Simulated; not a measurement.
B4Sb3P as one 8-atom ordering (P-43m) on the zincblende lattice, relaxed with r2SCAN: the symmetry is P-43m (No. 215, cubic); conventional cell a = 5.069 Å, 16.28 Å³ an atom. P has 4 B at 2.04 Å; B has 1 P at 2.04 Å and 3 Sb at 2.25 Å; Sb has 4 B at 2.25 Å. The primitive cell holds 8 atoms in 130.24 Å³. Non-magnetic throughout. Whether this structure exists isn't addressed.

Computed values: Without spin-orbit coupling PBE's valence top is a threefold level at Γ and the gap is 0.823 eV; with it the level splits into four states above two, Δ₀ = 0.281 eV apart. HSE06 (4×4×4) gives a least gap of 1.33 eV, with the direct gap within 0.05 eV of it. r2SCAN's ε∞ is 10.75.

**If the centre of gravity stays and the conduction band doesn't move, what gap follows with spin-orbit coupling?** The fourfold level rises by Δ₀/3 = 0.094 eV and the twofold one falls by 2Δ₀/3, so E_g ≈ 0.823 − 0.094 = 0.729 eV. The PBE+SOC run gives 0.748 eV, +0.019 eV from the estimate.

**At what wavelength does absorption set in by HSE06, excitons left aside?** λ = 1239.84 eV nm/E: 932 nm for the least gap. That lies in the infrared.

**What refractive index and reflectivity at normal incidence follow, below the gap and above the phonons?** n = √10.75 = 3.279; R = ((n − 1)/(n + 1))² = (2.279/4.279)² = 28.4 % a face.

Only the levels marked +SOC include spin-orbit coupling.

The meshes of the hybrids are coarse, so their gaps aren't converged to the digits shown.

Timing: 6 timed runs behind this (inputs of 8 atoms) took 7.8 to 85 s of wall time each (median 20 s), on 4 threads of Arm Neoverse V2. Among them: PBE band structure, 7.8 s; r2SCAN relaxation, 11 s; PBE relaxation, 16 s; HSE06 single point, 85 s. This isn't a like-for-like benchmark. The hosts were shared, so the times are rough. The program was a development build.
